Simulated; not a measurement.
A free-standing Janus 1T monolayer of NiSSe was relaxed with 5 functionals, cell and atoms free, the symmetry of the start kept (meshes: PBE 12×12×1, r2SCAN 12×12×1, PBEsol 12×12×1, LDA 12×12×1, HSE06 6×6×1). Values at 0 K without nuclear motion; spin polarisation is off, and the phase may be a hypothetical one.

The r2SCAN result:
```cif
data_structure
_symmetry_space_group_name_H-M 'P 1'
_symmetry_Int_Tables_number 1
_cell_length_a 3.4028
_cell_length_b 3.4028
_cell_length_c 29.4949
_cell_angle_alpha 90.000
_cell_angle_beta 90.000
_cell_angle_gamma 120.000
_cell_volume 295.77
loop_
_atom_site_label
_atom_site_type_symbol
_atom_site_fract_x
_atom_site_fract_y
_atom_site_fract_z
_atom_site_occupancy
Ni1 Ni 0.00000 0.00000 0.30679 1
S1 S 0.33333 0.66667 0.34559 1
Se1 Se 0.66667 0.33333 0.26304 1
```
The sheet repeats along a and b alone.

In-plane lattice: a = 3.403 Å, b = 3.403 Å, γ = 120.0°; thickness between the outer nuclei 2.43 Å. Ni is surrounded by 3 S at 2.27 Å and 3 Se at 2.35 Å; S is surrounded by 3 Ni at 2.27 Å; Se is surrounded by 3 Ni at 2.35 Å.

(1) How does the cell change with HSE06?

(2) What lattice does PBEsol give?

(3) Held at the r2SCAN cell, what mean stress do LDA and PBE find, and does its sign point to their own minimum?

Answers

(1) a = 3.385 Å; the area differs by -1.1 % from r2SCAN's. Ni has 3 S at 2.26 Å and 3 Se at 2.34 Å; S has 3 Ni at 2.26 Å; Se has 3 Ni at 2.34 Å.

(2) a = 3.392 Å; the area differs by -0.6 % from r2SCAN's. Around Ni lie 3 S at 2.25 Å and 3 Se at 2.33 Å; around S lie 3 Ni at 2.25 Å; around Se lie 3 Ni at 2.33 Å.

(3) Yes. LDA -2.93 N/m, and its relaxed area is -2.4 % from r2SCAN's; PBE +1.38 N/m, and its relaxed area is +2.3 % from r2SCAN's. Compression counts positive, so a positive stress asks for a larger cell.

Wall-clock times with 3 atoms in the input: LDA single point, 8.9 s; PBE band structure, 11 s; LDA relaxation, 25 s; PBEsol relaxation, 35 s; PBE relaxation, 39 s; r2SCAN relaxation, 84 s; HSE06 relaxation, 6.7 min. They ran on 4 threads of Arm Neoverse N1. Launch command: `dft run input.yaml --threads 4 --pin off --max-ram 5529MiB --backend cpu --events-out ev --progress --plain --runs-dir out`. This isn't a like-for-like benchmark. The hosts were shared, and the program was a development build.
